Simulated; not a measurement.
Input

```yaml
crystal:
  lattice:
    - [2.2013548964, 1.270952842, 3.7538170295]
    - [-2.2013548964, 1.270952842, 3.7538170295]
    - [0.0, -2.541905684, 3.7538170295]
  atoms:
    - { symbol: Sb, position: [0.2359371477, 0.2359371477, 0.2359371477] }
    - { symbol: Sb, position: [0.7640628523, 0.7640628523, 0.7640628523] }
hamiltonian:
  xc: lda
  pseudopotentials:
    kind: paw
    paw:
      Sb: "pseudopotentials/Sb.paw"
basis:
  ecutwfc: 420
  fft_grid_basis: typed
kpoints:
  mp_grid: { grid: [15, 15, 15], shift: [0, 0, 0] }
magnetization:
  spin_polarized: false
scf:
  occupations: { method: fermi_dirac, width: 0.1 }
output:
  stress: true
```

Output

```
Warning: the record states the generating functional pbe (its physics header spells it `PBE`), which answers neither for hamiltonian.xc's functional nor for the lda family's — results may be inconsistent (PPs are generated against a specific XC)
Engine: dft, aarch64-unknown-linux-gnu
Pseudopotentials: kind: paw
Pseudopotential: Sb, paw, valence charge 15, recommended cutoff 420 eV (normal) 
Functional definition: SPW92
  exchange = slater_x
  correlation = pw_c
Crystal: 2 atoms, lattice volume = 63.015 Å³
Basis set: ecut = 420 eV, 1267 PW (Γ)
Bands: 19, of which v1, the nominal top of the filled ones, is band 15 counted from 1 (14 counted from 0)
Symmetry: 12 space group operations
Space group: R-3m (ITA 166), of the structure as read, at distance tolerance 4.0e-5 Å
k-points: 344 of 3375
Non-local potential: Sb, projectors of the file, l = 0: 2, l = 1: 2, l = 2: 2, l = 3: 2
PAW form: soft (Blöchl's): semilocal exchange-correlation on the pseudo side does not see the compensation charge
PAW frozen core: Sb, regenerated for the run's functional, and the local potential with it (the file was generated under x = pbe(κ = 0.804, μ = 0.2195149727645171), c = pbe(β = 0.06672455060314922))
PAW one-centre angular grid: Sb, 590 points (default); XC on 64 Gauss nodes
Initial density: superposition of atomic densities (neutral atoms: chi_scale 0, normalization atom), corrected by the library's trained network
Initial wavefunctions: pseudopotential atomic-orbital guess
Functional: x = slater, c = lda
SCF iter   1: F=—  HF=-12671.586904 eV  |F-HF|=—  |Δ(HF+E_count)|=         —  Δρ=6.22e-3  dr2=1.02e-2  ethr=1.77e-3  ⟨swp⟩=6.0  Hψ=33055  notcnv=0
SCF iter   2: F=—  HF=-12671.581872 eV  |F-HF|=—  |Δ(HF+E_count)|=   5.03e-3  Δρ=3.30e-3  dr2=3.02e-3  ethr=3.41e-5  ⟨swp⟩=1.8  Hψ=9928  notcnv=0
SCF iter   3: F=—  HF=-12671.580782 eV  |F-HF|=—  |Δ(HF+E_count)|=   1.09e-3  Δρ=4.02e-4  dr2=1.68e-4  ethr=1.01e-5  ⟨swp⟩=2.0  Hψ=9976  notcnv=0
SCF iter   4: F=—  HF=-12671.580726 eV  |F-HF|=—  |Δ(HF+E_count)|=   5.59e-5  Δρ=1.80e-4  dr2=1.78e-5  ethr=5.62e-7  ⟨swp⟩=2.0  Hψ=11700  notcnv=0
SCF iter   5: F=—  HF=-12671.580716 eV  |F-HF|=—  |Δ(HF+E_count)|=   1.04e-5  Δρ=5.16e-5  dr2=3.10e-6  ethr=5.92e-8  ⟨swp⟩=2.0  Hψ=11461  notcnv=0
SCF iter   6: F=—  HF=-12671.580715 eV  |F-HF|=—  |Δ(HF+E_count)|=   4.73e-7  Δρ=1.60e-5  dr2=2.63e-7  ethr=1.03e-8  ⟨swp⟩=2.2  Hψ=7763  notcnv=0
SCF iter   7: F=-12671.580715 eV  HF=-12671.580715 eV  |F-HF|=1.71e-8  |Δ(HF+E_count)|=   3.53e-8  Δρ=6.92e-6  dr2=2.98e-8  ethr=3.33e-10  ⟨swp⟩=5.0  Hψ=24389  notcnv=0
SCF 1 converged in 7 iterations: F = -12671.580715 eV  dr2 = 2.98e-8
SCF converged after 7 iterations
Free energy (F): -12671.580715 eV
Harris-Foulkes:  -12671.580715 eV  (|F-HF|=1.71e-8)
Internal energy: -12671.568742 eV  (E = F + TS)
E sigma→0 (E₀):  -12671.574729 eV
Entropy (-TS):   -0.011973 eV (-5.987 meV/atom)
Fermi energy:    8.981857 eV
--- Per-component energies (eV) ---
  E_band       = -362.718942
  E_kinetic    = 415.215371
  E_local      = -3259.613593  (includes V_loc(G=0)·N_el)
  E_nonlocal   = 732.100167
  E_hartree    = 1466.516498
  E_xc         = -275.229598
  E_vxc        = -193.977118  (∫ρ·V_xc dr)
  E_paw        = -8852.561011  (= ΣΔE_a)
  E_vpaw       = -989.486311  (= ΣTr[D̂ρ^β])
  E_aug_tail   = -0.000004  (compensation charges beyond the density's cutoff)
  E_ewald      = -2899.114220
  E_core_change = 1.117647  (= ΣΔE_core)
  E_smearing   = -0.011973  (= −TS)
  E_closure    = 0.000000  (closes the sum)
  Σ components = -12671.580715   (vs F -12671.580715, Δ=0.00e0)
--- Stress (GPa, compression-positive) ---
       -4.206757      -0.000000       0.000000
        0.000000      -4.206757       0.000000
        0.000000      -0.000000      -3.640311
  P = ⅓ Tr σ = -4.0179 GPa (-40.179 kbar)
```

Timing: a run of the calculation behind this (2 atoms in its input) took 9.6 s on 4 threads (processor not recorded). The program was a development build.
